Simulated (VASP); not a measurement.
TaAlO3:

```
Ta Al O
1.0
     2.45703    1.40748    4.95510
    -2.36029    1.38041    4.91557
     0.02493   -2.86191    4.95615
Ta Al O
2 2 6
Direct
  0.62490 0.67806 0.64832
  0.35074 0.30651 0.39055
  0.87927 0.80597 0.86770
  0.11583 0.19830 0.12536
  0.93858 0.19399 0.57355
  0.57749 0.90613 0.22551
  0.19309 0.57759 0.96318
  0.05938 0.76946 0.44433
  0.43747 0.08164 0.76373
  0.77359 0.44549 0.06778
```

The cell was built by a generator and needn't be a form met in nature.

```yaml
Program: VASP 6.6.1
Task: relaxation of cell and atoms
Functional: PBE
Potentials_or_basis: VASP PAW PBE potentials, release 64 (Ta_pv, Al, O)
Cutoff: 520 eV
k_mesh: 6 × 6 × 6
Occupations: gaussian, width 0.15 eV
Spin: no spin polarisation
```

At the start: pressure 16.2 GPa; volume 10.13 Å³/atom.

Question: How do energy, volume and symmetry change on relaxing?

Answer: Over 27 steps the energy falls by 278.7 meV/atom and the volume is 10.36 Å³/atom (+2.3 %); space group P-1 (No. 2, to 0.05 Å).

The path:
| step | energy change (eV) | largest force (eV/Å) | pressure (GPa) | volume (Å³) |
| --- | --- | --- | --- | --- |
| 1 | 0.0000 | 7.5376 | 16.16 | 101.31 |
| 2 | -0.1554 | 4.3159 | -10.63 | 116.63 |
| 3 | -2.1886 | 1.4126 | -6.94 | 107.37 |
| 4 | -2.2128 | 1.4231 | -6.16 | 106.94 |
| 5 | -2.2244 | 1.4351 | -5.11 | 106.34 |
| 6 | -2.5236 | 0.8406 | 4.05 | 102.50 |
| 7 | -2.5258 | 0.8480 | 3.20 | 102.79 |
| 8 | -2.6429 | 0.4009 | -0.50 | 104.24 |
| 9 | -2.6465 | 0.4691 | -1.26 | 104.54 |
| 10 | -2.6866 | 0.2769 | -0.23 | 103.91 |
| 11 | -2.6890 | 0.2894 | 0.19 | 103.71 |
| 12 | -2.7018 | 0.2571 | 0.15 | 103.69 |
| 13 | -2.7028 | 0.3377 | 0.14 | 103.69 |
| 14 | -2.7150 | 0.2849 | -0.05 | 103.75 |
| 15 | -2.7356 | 0.3746 | -0.48 | 103.95 |
| 16 | -2.7461 | 0.3475 | -0.33 | 103.87 |
| 17 | -2.7554 | 0.3244 | -0.04 | 103.75 |
| 18 | -2.7476 | 0.6114 | 0.55 | 103.52 |
| 19 | -2.7571 | 0.3145 | 0.06 | 103.69 |
| 20 | -2.7685 | 0.2355 | -0.02 | 103.70 |
| 21 | -2.7770 | 0.2935 | -0.16 | 103.70 |
| 22 | -2.7831 | 0.1212 | 0.06 | 103.62 |
| 23 | -2.7849 | 0.1150 | 0.28 | 103.54 |
| 24 | -2.7863 | 0.0540 | -0.01 | 103.69 |
| 25 | -2.7864 | 0.0529 | -0.15 | 103.74 |
| 26 | -2.7867 | 0.0341 | 0.02 | 103.67 |
| 27 | -2.7868 | 0.0297 | 0.11 | 103.63 |

Final structure:
```cif
data_structure
_symmetry_space_group_name_H-M 'P 1'
_symmetry_Int_Tables_number 1
_cell_length_a 5.5564
_cell_length_b 5.7537
_cell_length_c 5.8547
_cell_angle_alpha 50.820
_cell_angle_beta 51.436
_cell_angle_gamma 50.170
_cell_volume 103.63
loop_
_atom_site_label
_atom_site_type_symbol
_atom_site_fract_x
_atom_site_fract_y
_atom_site_fract_z
_atom_site_occupancy
Ta1 Ta 0.66197 0.67198 0.63264 1
Ta2 Ta 0.32832 0.32062 0.38133 1
Al1 Al 0.84433 0.84652 0.84964 1
Al2 Al 0.14565 0.14601 0.16453 1
O1 O 0.92343 0.22687 0.54879 1
O2 O 0.56852 0.93640 0.21522 1
O3 O 0.23064 0.55491 0.94949 1
O4 O 0.06676 0.76594 0.46495 1
O5 O 0.42119 0.05607 0.79912 1
O6 O 0.75954 0.43780 0.06431 1
```

The PBE cell relaxation behind this (10 atoms in its input) took 13 min of wall time on 4 MPI ranks of Intel Xeon Platinum 8488C (Sapphire Rapids). Launch command: `mpirun -np 4 vasp_std > vasp.out`. The host was shared with other jobs.
